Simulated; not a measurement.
LiCl (honeycomb monolayer) at its r2SCAN geometry, run in a plane-wave code at 2 levels of theory. No spin polarisation. The prototype was imposed, so other structures may be more stable.

The r2SCAN input:
```yaml
crystal:
  lattice:
    - [3.9473921749, 0.0, 0.0]
    - [-1.9736960874, 3.4185419022, 0.0]
    - [0.0, 0.0, 24.6]
  atoms:
    - { symbol: Li, position: [0.3333333333, 0.6666666667, 0.3333333333] }
    - { symbol: Cl, position: [0.6666666667, 0.3333333333, 0.3333333333] }
  periodic: [true, true, false]
kpoints:
  mp_grid: { grid: [12, 12, 1] }
  band_path:
    path: [[0.0, 0.0, 0.0], [0.5, 0.0, 0.0], [0.3333333333, 0.3333333333, 0.0]]
    npoints: 1
hamiltonian:
  xc: r2scan
scf:
  occupations: { method: fixed }
  n_extra_bands: 4
output:
  forces: true
  stress: true
  eigenvalues: true
```

Main results, then, where recorded, the levels near the gap in eV from the Fermi energy (columns number the bands from 0), one row a point of the path (Γ, M, K):
```
Crystal: 2 atoms, lattice volume = 331.960 Å³
Symmetry: 12 space group operations
Space group: P-6m2 (ITA 187)
```
```
Basis set: ecut = 500 eV, 8399 PW (Γ)
k-points: 19 of 144 (time reversal used)
SCF 1 converged in 6 iterations: F = -1292.498761 eV  dr2 = 1.70e-9
Free energy (F): -1292.498761 eV
Fermi energy:    -7.680366 eV
--- 2D stress c σ (N/m, compression-positive) ---
        0.000708       0.000000       0.000000
        0.000000       0.000708       0.000000
        0.000000       0.000000       0.000000
  P = ½ c Tr σ = 0.0007 N/m
```
```tsv
band_0	band_1	band_2	band_3	band_4	band_5	band_6	band_7
-44.084	-12.798	-0.500	-0.168	-0.168	6.799	7.683	8.089
-44.083	-12.670	-1.362	-0.594	-0.057	8.636	9.207	10.445
-44.083	-12.653	-1.335	-0.854	0.000	9.161	10.467	10.754
```

With r2SCAN the valence top lies at K and the conduction bottom at Γ, 6.80 eV higher; the smallest vertical gap, at Γ, is 6.97 eV.

Problem. In the first input these blocks are replaced (the band path and keys that only write files left aside):
```yaml
kpoints:
  mp_grid: { grid: [6, 6, 1] }
hamiltonian:
  xc: hse06
```
What comes out?

Solution.
```
Basis set: ecut = 420 eV, 6563 PW (Γ)
k-points: 7 of 36 (time reversal used)
SCF 1 stopped early in 2 iterations: F = -1287.677736 eV  dr2 = 3.01e-4
Exchange kernel: α = 0.2500, screened, ω = 0.2079 Å⁻¹, Wigner–Seitz truncation, v(0) = 1046.7114 eV·Å³, q-mesh 6×6×1
SCF 2 stopped early in 4 iterations: F = -1288.518190 eV  dr2 = 6.03e-7
hybrid outer 1: dexx = +1.132e-3 eV, tail = 3.57e-6 eV
SCF 3 converged in 2 iterations: F = -1288.518196 eV  dr2 = 1.21e-8
hybrid outer 2: dexx = +4.413e-8 eV, tail = 2.62e-8 eV, Δε = 2.08e-3 eV
Free energy (F): -1288.518196 eV
Fermi energy:    -8.292340 eV
--- 2D stress c σ (N/m, compression-positive) ---
       -0.044173       0.000000       0.000000
        0.000000      -0.044173       0.000000
        0.000000       0.000000       0.000000
  P = ½ c Tr σ = -0.0442 N/m
```
```tsv
band_0	band_1	band_2	band_3	band_4	band_5	band_6	band_7
-45.567	-13.386	-0.521	-0.163	-0.163	7.189	8.064	8.640
-45.565	-13.249	-1.430	-0.618	-0.059	9.136	9.731	10.815
-45.565	-13.231	-1.395	-0.900	0.000	9.672	10.939	11.274
```
With HSE06 the valence top lies at K and the conduction bottom at Γ, 7.19 eV higher; the smallest vertical gap, at Γ, is 7.35 eV. The mean stress, 0.0 N/m, is small, and the program warns that its thresholds are loose for a hybrid's stress.

The hybrids run on coarser meshes, which limits their stresses and small splittings of levels.

Totals of different functionals can't be compared.

The meshes of the hybrids are coarse, so their gaps aren't converged to the digits shown.

Time and hardware: 5 timed runs behind this (inputs of 2 atoms) took 4.4 to 31 s of wall time each (median 12 s), on 2 threads of AMD EPYC 7R13 (Zen 3), plus one NVIDIA H100 GPU for 3 of the runs. For example: r2SCAN single point, 7.7 s on 2 threads; r2SCAN relaxation, 12 s on one NVIDIA H100 GPU, with 2 threads; HSE06 single point, 31 s on one NVIDIA H100 GPU, with 2 threads. Each time covers all that its run computed. The hosts were shared, and the program was a development build.
